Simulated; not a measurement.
Equation of state of yttrium, bcc

These are results of DFT, BLYP, plane waves (420 eV) with PAW, scalar-relativistic, not measurements. (PAW data from PBE, frozen cores regenerated.)

The cell is scaled uniformly from the relaxed one, with fractional coordinates and shape fixed. Energies are extrapolated to zero smearing, pressures are those at the given smearing. Magnetic state: spin not included.

```tsv
V (Å³/atom)	E − E₀ (meV/atom)	P (GPa)
29.835	63.9	5.83
31.191	25.7	3.55
32.547	5.3	1.62
33.903	0.1	-0.01
35.259	7.5	-1.38
36.615	25.5	-2.53
37.971	52.6	-3.50
```

Fit a third-order Birch-Murnaghan equation.

V₀ = 33.75 Å³/atom, B₀ = 38 GPa, B₀′ = 3.3.

Time and hardware: 7 timed runs behind this (BLYP equation of state) took 0.73 to 1.2 s of wall time each (median 0.79 s), on 2 threads of Arm Neoverse V1. The hosts were shared, so the times are rough. The program was a development build.
